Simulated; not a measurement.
Kick test of a cell of ZnCd3S4

The structure comes from a generated guess, relaxed at this level; another structure or a mixture of phases may lie lower.

Level of theory: DFT PBE, scalar-relativistic, plane waves, PAW. Plane waves to 420 eV, a k mesh through Γ of 8×4×4 on the computed 8-atom cell and Gaussian smearing (0.02 eV); no spin polarisation.

The cell below (8 atoms, space group Amm2 (No. 38)) is relaxed within its symmetry.

```yaml
crystal:
  lattice:
    - [4.09631, 0.00000, 0.00000]
    - [0.00000, 4.10908, 5.81543]
    - [0.00000, -4.10908, 5.81543]
  atoms:
    - { symbol: Zn, position: [0.00000, 0.50010, 0.50010] }
    - { symbol: Cd, position: [0.00000, 0.00154, 0.00154] }
    - { symbol: Cd, position: [0.50000, 0.49756, 0.00247] }
    - { symbol: Cd, position: [0.50000, 0.00247, 0.49756] }
    - { symbol: S, position: [0.50000, 0.38690, 0.38690] }
    - { symbol: S, position: [0.00000, 0.85562, 0.38109] }
    - { symbol: S, position: [0.00000, 0.38109, 0.85562] }
    - { symbol: S, position: [0.50000, 0.87472, 0.87472] }
```

For the test it was strained at random (σ = 1.5 % a component), the atoms were moved at random (σ = 0.05 Å), and all was relaxed again on a coarse 4×2×2 mesh (in the run’s order of axes) with 0.10 eV smearing, with no symmetry imposed.

Question: Is the structure stable against such a distortion?

Answer: It returns, within 1 meV/atom of the unmoved cell on that mesh and with the same symmetry when read at 0.1 Å. No instability shows in this cell; modes of other wave vectors, which need another repeat, aren't tested.

Wall times with 8 atoms in the input, where recorded: PBE single point, 2 s; PBE cell relaxation (2 runs), 16 to 25 s each. They ran on 4 threads of Arm Neoverse V1. Launch command: `dft run input.yaml --threads 4 --pin off --max-ram 8192MiB --backend cpu --events-out ev --progress --plain --runs-dir out`. The times give a sense of scale, and aren't a controlled comparison. The hosts were shared, and the program was a development build.
